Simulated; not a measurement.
Method: DFT PBE, scalar-relativistic, plane waves, PAW. Settings: cutoff 420 eV, Γ-centred meshes spaced at most about 0.3 Å⁻¹, and about 0.25 Å⁻¹ or finer for metals (2π included), Gaussian smearing. No spin polarisation.

All energies are static (0 K, no zero-point motion).

**Question.** Which of these relaxed structures of Zr3SiF2 is the lowest in energy?
1.

```xyz
12
Lattice="6.3833 0.0000 0.0000 -3.1917 5.5281 0.0000 0.0000 0.0000 7.7847" Properties=species:S:1:pos:R:3 pbc="T T T"
Zr    0.0000    1.7858    5.8385
Zr    1.6451    4.6352    5.8385
Zr   -1.6451    4.6352    5.8385
Zr    3.1917    3.7423    1.9462
Zr    1.5466    0.8929    1.9462
Zr    4.8368    0.8929    1.9462
Si    0.0000    0.0000    0.0000
Si    0.0000    0.0000    3.8923
F     3.1917    1.8427    0.6845
F     0.0000    3.6854    7.1002
F     0.0000    3.6854    4.5768
F     3.1917    1.8427    3.2078
```

2.

```xyz
6
Lattice="5.6827 0.0000 0.0000 -2.8413 4.9213 0.0000 0.0000 0.0000 3.6210" Properties=species:S:1:pos:R:3 pbc="T T T"
Zr    1.4207    2.4607    1.8105
Zr    2.8413    0.0000    1.8105
Zr   -1.4207    2.4607    1.8105
Si    0.0000    0.0000    0.0000
F     2.8413    1.6404    0.0000
F     0.0000    3.2809    0.0000
```

3.

```xyz
6
Lattice="5.4379 0.0000 0.0000 -2.7189 4.7093 0.0000 0.0000 0.0000 4.6269" Properties=species:S:1:pos:R:3 pbc="T T T"
Zr    0.0000    3.1396    2.3135
Zr    2.7189    1.5698    2.3135
Zr    0.0000    0.0000    2.3135
Si    0.0000    0.0000    0.0000
F     0.0000    3.1396    0.0000
F     2.7189    1.5698    0.0000
```

**Answer.** 1. The next of these, cell 2, lies 0.31 eV/atom higher. Forms: cell 1 P6_3/mmc; cell 2 P6/mmm; cell 3 P6/mmm. All come from invented guesses. The lowest form computed isn't among them: it has space group P-3m1 (No. 164), 17.1 Å³/atom and lies 0.39 eV/atom below the best shown.

Cells relaxed within their symmetry can be saddle points. Some structure types and database cells were kept out of the candidates from the start, so a known form may be missing.
